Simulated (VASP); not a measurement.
Set up this calculation in VASP 6.6.1, as the native input.

```yaml
Task: single point
Functional: PBE
Dispersion: D3(BJ)
Potentials_or_basis: VASP PAW PBE potentials, release 64 (Ga_d, Sb, H)
Cutoff: 520 eV
k_mesh: 9 × 9 × 1
Occupations: gaussian, width 0.02 eV
Spin: no spin polarisation
Dipole_correction: yes
Further_INCAR_settings: ALGO = Fast; EDIFF = 1e-06; NBANDS = 18
```

The structure of GaSbH2 lies in POSCAR:

```
GaSbH2
1.0
    4.1954524016      0.0000000000      0.0000000000
   -2.0977262008      3.6333683602      0.0000000000
    0.0000000000      0.0000000000     32.0000000000
Ga Sb H
1 1 2
Direct
    0.3333333333      0.6666666667      0.5140962746
    0.6666666667      0.3333333333      0.4855513354
    0.3333333333      0.6666666667      0.5627907451
    0.6666666667      0.3333333333      0.4322491448
```

The cell was built by a generator and needn't be a form met in nature.

The cell isn't the ideal one: biaxial strain -0.040, atoms relaxed.

The input as run:

INCAR

```
SYSTEM = GaSbH2
  PREC = Accurate
  ENCUT = 520
  EDIFF = 1E-6
  ISMEAR = 0
  SIGMA = 0.02
  LREAL = .FALSE.
  LASPH = .TRUE.
  NELM = 100
  ALGO = Fast
  ISIF = 2
  LWAVE = .FALSE.
  LCHARG = .FALSE.
  LDIPOL = .TRUE.
  IDIPOL = 3
  DIPOL = 0.5 0.5 0.499
  GGA = PE
  IVDW = 12
  NBANDS = 18
```

KPOINTS

```
Automatic mesh
0
G
  9 9 1
  0 0 0
```

Potentials or basis: VASP PAW PBE potentials, release 64 (Ga_d, Sb, H).

Command:

```bash
$ cat potpaw_PBE.64/Ga_d/POTCAR potpaw_PBE.64/Sb/POTCAR potpaw_PBE.64/H/POTCAR > POTCAR
$ mpirun -np 1 vasp_std > vasp.out
```

Results of the run:

* Largest force: 0.109 eV/Å
* Band gap on the k mesh: 1.74 eV, direct
* Dispersion energy per atom: -0.101 eV

Caveat: spin-orbit coupling is left out, which moves the levels of the heavy elements.

It took 10 min on 1 thread of AMD EPYC 7R43 64-Core Processor (Zen 3), with other jobs on the host, peak memory 0.59 GiB.
